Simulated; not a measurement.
## EuN

```
Eu N
1.0
     0.00000    2.69426    2.69426
     2.69426    0.00000    2.69426
     2.69426    2.69426    0.00000
Eu N
1 1
Direct
  0.00000 0.00000 0.00000
  0.25000 0.25000 0.25000
```

Atoms are numbered in the order listed.

The cell was built from the zincblende type and relaxed in the same program, and has space group F-43m; it needn't be a known or the stable phase.

Where the f shell is localised, expect the real compound to differ from this run without U.

Other magnetic orders may lie lower; this is the state that the run reached.

Spin–orbit coupling is left out, though it moves levels of the heavy atoms by tenths of an eV or more.

All numbers are computed: DFT, PBE, all-electron LAPW, scalar-relativistic; DFT, PBE, PAW with the program's default frozen-core files, scalar-relativistic.

For LAPW: a Γ-centred 12×12×12 k mesh, Fermi–Dirac smearing of 0.08 eV, basis error target 0.25 meV/atom, spin-polarised from start moments Eu1 7 μB. PAW takes a cutoff of 420 eV at this cell. The runs share mesh, smearing and spin set-up. Values come from LAPW unless marked.

* Band gap: none: bands cross the Fermi level, a metal
* Moment of the cell: 6.00 μB
* Moments in the spheres: Eu1 6.25, N2 -0.36 μB
* Pressure at this cell: 1.4 kbar
* Löwdin charges (with 0.04 e of the cell spilling out of the atomic basis, so their sizes and signs hang on that basis): Eu1 0.52, N2 -0.48 e
* Volume per atom: 19.56 Å³

Problem. Predict this quantity. Bader charges (from the PAW run).

Solution. Eu1 +1.58, N2 -1.58 e.

Problem. Predict this quantity. Density of states at the Fermi level (0.2 eV bin).

Solution. 3.22 states/eV per cell.

Run times: of two timed runs behind this (inputs of 2 atoms), the shorter took 32 s of wall time and the longer 1.8 min, on one thread (processor not recorded). Launch command: `dft run input.yaml --threads 1 --pin off --max-ram 3072MiB --backend cpu --events-out ev --progress --plain --runs-dir out`. The program was a development build.
